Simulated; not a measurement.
**P started on a Ge site in diamond Ge, 128 atoms, charge +2**

All numbers come from an electronic-structure code (PAW, plane waves, no spin–orbit coupling) at the single k point (¼, ¼, ¼) without its symmetry partners. The atoms were relaxed with PBEsol in a fixed cell; other functionals are single points on those atoms unless said otherwise. The valence top and gap of the host come from its small cell on a dense mesh, with the band extrema sought between the mesh points, lined up by the mean potential, PBEsol gap 0.00 eV, r²SCAN gap 0.35 eV. The charge correction uses an assumed dielectric constant of 16.0.

Cell: a = 16.053 Å, b = 16.053 Å, c = 16.053 Å, α = 60.00°, β = 60.00°, γ = 60.00°.

Nearest atoms after relaxation, from the placed atom (for vacancies from the middle of the vacant sites): Ge at 2.43 Å, Ge at 2.43 Å, Ge at 2.43 Å, Ge at 2.43 Å.

Chemical potentials μ are those of reference phases of the elements at zero temperature by the same functional (the usual solids, diamond for C, grey Sn, and the molecules H2, N2, O2, F2, Cl2, Br2 and S8).

| functional | E(defect) − E(host) − Σ nμ + q·E_VBM (eV) | monopole (eV) | alignment (eV) | formation energy at E_F = VBM (eV) | moment (μB) | wall time, shared host |
| --- | --- | --- | --- | --- | --- | --- |
| PBEsol | 0.33 | 0.36 | -0.09 | 0.60 | 0.0 | 14 s on NVIDIA GB200 (relaxation) |
| r²SCAN | 0.21 | 0.36 | -0.08 | 0.49 | 0.0 | 28 s on NVIDIA GB200 |

r²SCAN one-electron levels near the gap (the ten most localised at most), from the host's valence top, not corrected for the charge's images:

```csv
level (eV),spin,filling,atoms sharing it,element of the atom with most weight
-0.10,up,0.84,125.4,spread
-0.10,down,0.84,125.4,spread
-0.09,up,0.66,125.4,spread
-0.09,down,0.66,125.4,spread
0.42,up,0.00,84.6,spread
0.42,down,0.00,84.6,spread
```

The charge may sit partly in a band of the host, at the cell's one k point and not at the band edge; then the formation energy is too high and the charge correction doesn't apply as it stands.

One k point and a cell of this size can leave errors of several tenths of an eV in such numbers.

The +2 state is best read as ionised substitutional phosphorus plus a hole in the germanium valence band, not as a doubly ionised phosphorus centre. Phosphorus has one valence electron more than germanium. Once that is removed, the remaining four sustain the tetrahedral bonds, and further ionisation must draw on bonding states of the host. The partly filled levels bear this out, being spread over 125.4 atoms with no phosphorus-centred character. The P–Ge distances of 2.43 Å likewise suggest intact bonds, with the surrounding lattice limiting the contraction expected around the smaller atom.

The zero moment doesn't indicate a closed shell: the electron count is odd, and the hole is shared equally between the spin channels through fractional filling. PBEsol's vanishing gap contradicts germanium's known semiconducting nature and reflects the usual semilocal underestimate of the separation between bonding and antibonding bands. The formation energies therefore give no evidence of a deep second donor level, and the shallow donor level itself isn't tested by this charge state alone.
